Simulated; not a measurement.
The system is ZrO2.

```
Zr O
1.0
     1.74308   -3.86927    0.00000
     1.74308    3.86927    0.00000
     0.00000    0.00000    5.43445
Zr O
2 4
Direct
  0.61718 0.37565 0.75105
  0.36661 0.62108 0.24712
  0.00150 0.99184 0.00471
  0.99918 0.99948 0.48733
  0.29342 0.68530 0.74627
  0.69441 0.30543 0.24823
```

The cell was built by a generator and needn't be a form met in nature.

The cell isn't the ideal one: atoms moved at random, drawn with an rms of 0.05 Å.

Below is the output of the program for this cell. Logs are shortened: lines on timing, memory, paths and dates and some standing lists are left out, and cuts for length are marked.

```text
Warning: RAYON_NUM_THREADS=4 ignored (pool sized by the plan → 4); use --threads N
Zr: projections on atomic orbitals take those of the free atom 1s2 2s2 2p6 3s2 3p6 3d10 4s2 4p6 4d2 5s2, of charge +0.00 (hamiltonian.pseudopotentials.projection_atoms)
O: projections on atomic orbitals take those of the free atom 1s2 2s2 2p4, of charge +0.00 (hamiltonian.pseudopotentials.projection_atoms)
LAPW: plane waves up to 9.046 Å⁻¹, error target 1.0e-3 eV per atom; small_component_spin mean_spin; O in spheres of 1.037 Å, 8 of its electrons in bands, Dirac shells []; Zr in spheres of 1.170 Å, 30 of its electrons in bands, Dirac shells [] (how accurate: hamiltonian.pseudopotentials.lapw.basis_error, Limitations)
Engine: dft, aarch64-unknown-linux-gnu
Pseudopotentials: kind: all_electron
Pseudopotential: Zr, LAPW, valence charge 30, lapw/all_electron/scalar/gaussian/Zr, Koelling and Harmon's equation, gaussian nucleus
Pseudopotential: O, LAPW, valence charge 8, lapw/all_electron/scalar/gaussian/O, Koelling and Harmon's equation, gaussian nucleus
Functional definition: PBE
  parameter kappa = 0.804
  parameter beta = 0.06672455060314922
  exchange = pbe_x(kappa = kappa, mu = beta*pi^2/3)
  correlation = pbe_c(beta = beta)
Crystal: 6 atoms, lattice volume = 73.305 Å³
Basis set: ecut = 311.7800043422688 eV, 893 PW (Γ), FFT grids on a1+a2, a2, a3, exchange–correlation at level 2
[... 50 lines left out ...]
  atom   3  O     -0.00051572     0.08831895    -0.70063892
  atom   4  O      0.01210301     0.02729047     0.62133414
  atom   5  O      0.19835370     0.73136045     0.12811918
  atom   6  O     -0.09174188    -0.95363601    -0.13856562
  max |Σ_I F_I| component: 1.29e-5 eV/Å
--- Stress (GPa, compression-positive) ---
      -49.546829       0.481404      -0.014314
        0.481404     -24.786218       0.503703
       -0.014314       0.503703     -14.975682
  P = ⅓ Tr σ = -29.7696 GPa (-297.696 kbar)
--- Band table (eV; the first three rows and the last of 162) ---
  k-point 0: bands = ["-492.9132", "-492.7541", "-492.3219", "-492.2384", "-387.9451", "-387.8072", "-300.8418", "-300.8235", "-300.8081", "-300.7046", "-300.6870", "-300.6683", "-158.0072", "-158.0065", "-157.9917", "-157.9837", "-157.9740", "-157.8707", "-157.8699", "-157.8534", "-157.8451", "-157.8350", "-37.4974", "-37.3685", "-15.6360", "-15.4021", "-15.2775", "-15.2178", "-15.1444", "-15.0222", "-5.7603", "-4.8443", "-3.7616", "-3.5769", "6.9840", "7.9723", "8.3852", "8.6656", "8.7709", "8.8027", "9.1320", "10.1418", "10.6034", "11.2395", "11.9112", "12.3837", "13.5653", "13.7092", "14.5365", "15.9534", "16.1620", "16.2703", "17.3213", "17.7239", "17.8617", "18.1770"]
  k-point 1: bands = ["-492.9132", "-492.7541", "-492.3219", "-492.2384", "-387.9451", "-387.8072", "-300.8418", "-300.8235", "-300.8081", "-300.7046", "-300.6870", "-300.6683", "-158.0072", "-158.0065", "-157.9917", "-157.9837", "-157.9740", "-157.8707", "-157.8699", "-157.8534", "-157.8451", "-157.8350", "-37.4964", "-37.3696", "-15.6105", "-15.4024", "-15.3007", "-15.2254", "-15.1442", "-15.0223", "-5.6660", "-4.9180", "-3.7572", "-3.5924", "7.0979", "7.9542", "8.2251", "8.3869", "8.6746", "9.1586", "9.5460", "9.7260", "10.6992", "11.1046", "11.7914", "12.0183", "13.6096", "14.3649", "14.7990", "15.7256", "16.1684", "16.3200", "17.2078", "17.2471", "18.0812", "18.5409"]
  k-point 2: bands = ["-492.9132", "-492.7541", "-492.3219", "-492.2384", "-387.9451", "-387.8072", "-300.8418", "-300.8235", "-300.8081", "-300.7046", "-300.6870", "-300.6683", "-158.0072", "-158.0065", "-157.9917", "-157.9837", "-157.9740", "-157.8707", "-157.8699", "-157.8534", "-157.8451", "-157.8350", "-37.4946", "-37.3714", "-15.5480", "-15.4320", "-15.3275", "-15.2403", "-15.1438", "-15.0226", "-5.4235", "-5.1318", "-3.7342", "-3.6288", "7.4131", "7.8455", "7.9361", "8.1430", "8.7474", "9.1156", "9.8349", "10.1566", "10.6018", "10.7305", "11.4674", "11.5933", "13.9550", "14.6862", "15.4878", "15.6661", "16.2791", "16.3817", "16.5330", "16.9743", "18.1795", "18.5565"]
  k-point 161: bands = ["-492.9132", "-492.7541", "-492.3219", "-492.2384", "-387.9451", "-387.8072", "-300.8418", "-300.8235", "-300.8081", "-300.7046", "-300.6870", "-300.6683", "-158.0072", "-158.0065", "-157.9917", "-157.9837", "-157.9740", "-157.8707", "-157.8699", "-157.8534", "-157.8451", "-157.8350", "-37.4916", "-37.3689", "-15.6107", "-15.5854", "-15.2808", "-15.2609", "-15.1538", "-15.0306", "-4.6486", "-4.5598", "-4.2806", "-4.0290", "7.6355", "7.7309", "8.2423", "8.3672", "8.9638", "9.1077", "9.5538", "9.6431", "10.5309", "10.7201", "11.5935", "12.1285", "14.6624", "14.9637", "15.1970", "15.5140", "15.7774", "15.9794", "16.1027", "16.4963", "17.4470", "17.9472"]
--- Löwdin populations: 6 sites ---
  site symbol       q [e]
     0     Zr     38.4889
     1     Zr     38.4886
     2      O      8.7156
     3      O      8.7175
     4      O      8.6925
     5      O      8.6818
  spilling = 0.001920 (of n_electrons = 112.000000)
```

Task: Write the input and the command behind it.

Result: Single point with PBE, no spin polarisation. The files as run (others can give the same):

input.yaml
```yaml
crystal:
  lattice:
    - [1.74308349, -3.86927258, 0.0]
    - [1.74308349, 3.86927258, 0.0]
    - [0.0, 0.0, 5.43445104]
  atoms:
    - { symbol: Zr, position: [0.617183, 0.375654, 0.751049] }
    - { symbol: Zr, position: [0.366608, 0.621079, 0.247119] }
    - { symbol: O, position: [0.001501, -0.008157, 0.004708] }
    - { symbol: O, position: [-0.000823, -0.000521, 0.487333] }
    - { symbol: O, position: [0.29342, 0.685296, 0.746266] }
    - { symbol: O, position: [0.694405, 0.305425, 0.248228] }
kpoints:
  mp_grid: { grid: [8, 8, 5] }
scf:
  occupations: { method: fermi_dirac, width: 0.05 }
hamiltonian:
  xc: pbe
  pseudopotentials: { kind: all_electron, lapw: { basis_error: 0.001 } }
output:
  forces: true
  stress: true
  eigenvalues: true
  populations: true
```

Potentials or basis: all-electron LAPW, scalar-relativistic.
Command:
```bash
$ dft run input.yaml --threads 4 --pin off --max-ram 12288MiB --backend cpu --events-out ev --progress --plain --runs-dir out
```

Caveat: an odd mesh through Γ misses points on the zone boundary, where band edges often lie.

Cost: the PBE single point behind this (6 atoms in its input) took 2.5 min (wall time) on 4 threads of Arm Neoverse V2, with a peak memory of 1.4 GiB. The host was shared, and the program was a development build.
